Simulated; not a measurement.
Level of theory: DFT PBE, scalar-relativistic, plane waves, PAW. All cells share a 420 eV cutoff and Γ-centred k meshes spaced at most about 0.3 Å⁻¹ (about 0.25 or finer for metals, 2π included). No spin polarisation.

Temperature and zero-point effects are left out.

**Question.** Which of these relaxed structures of Sn2GeO2 is the lowest in energy?
A.

```cif
data_structure
_symmetry_space_group_name_H-M 'Cmmm'
_symmetry_Int_Tables_number 65
_cell_length_a 4.9342
_cell_length_b 11.1039
_cell_length_c 3.2247
_cell_angle_alpha 90.000
_cell_angle_beta 90.000
_cell_angle_gamma 90.000
_cell_volume 176.68
loop_
_atom_site_label
_atom_site_type_symbol
_atom_site_symmetry_multiplicity
_atom_site_Wyckoff_symbol
_atom_site_fract_x
_atom_site_fract_y
_atom_site_fract_z
_atom_site_occupancy
Sn1 Sn 4 j 0.00000 0.14393 0.50000 1
Ge1 Ge 2 b 0.50000 0.00000 0.00000 1
O1 O 4 j 0.00000 0.33745 0.50000 1
```

B.

```cif
data_structure
_symmetry_space_group_name_H-M 'C2'
_symmetry_Int_Tables_number 5
_cell_length_a 6.2306
_cell_length_b 7.6563
_cell_length_c 5.7393
_cell_angle_alpha 90.000
_cell_angle_beta 122.162
_cell_angle_gamma 90.000
_cell_volume 231.77
loop_
_atom_site_label
_atom_site_type_symbol
_atom_site_symmetry_multiplicity
_atom_site_Wyckoff_symbol
_atom_site_fract_x
_atom_site_fract_y
_atom_site_fract_z
_atom_site_occupancy
Sn1 Sn 2 a 0.50000 0.06575 0.00000 1
Sn2 Sn 2 a 0.50000 0.51808 0.00000 1
Ge1 Ge 2 b 0.50000 0.92812 0.50000 1
O1 O 4 c 0.69892 0.29724 0.27512 1
```

C.

```cif
data_structure
_symmetry_space_group_name_H-M 'P4mm'
_symmetry_Int_Tables_number 99
_cell_length_a 3.8430
_cell_length_b 3.8430
_cell_length_c 6.3572
_cell_angle_alpha 90.000
_cell_angle_beta 90.000
_cell_angle_gamma 90.000
_cell_volume 93.89
loop_
_atom_site_label
_atom_site_type_symbol
_atom_site_symmetry_multiplicity
_atom_site_Wyckoff_symbol
_atom_site_fract_x
_atom_site_fract_y
_atom_site_fract_z
_atom_site_occupancy
Sn1 Sn 1 b 0.50000 0.50000 0.80257 1
Sn2 Sn 1 a 0.00000 0.00000 0.42116 1
Ge1 Ge 1 b 0.50000 0.50000 0.23028 1
O1 O 2 c 0.50000 0.00000 0.65459 1
```

**Answer.** C. The next of these, B, lies 53 meV/atom higher. Forms: C P4mm; B C2; A Cmmm. All come from invented guesses.

Cells relaxed within their symmetry can be saddle points. Some candidate types were left out of the draw beforehand, so a known form may be missing.
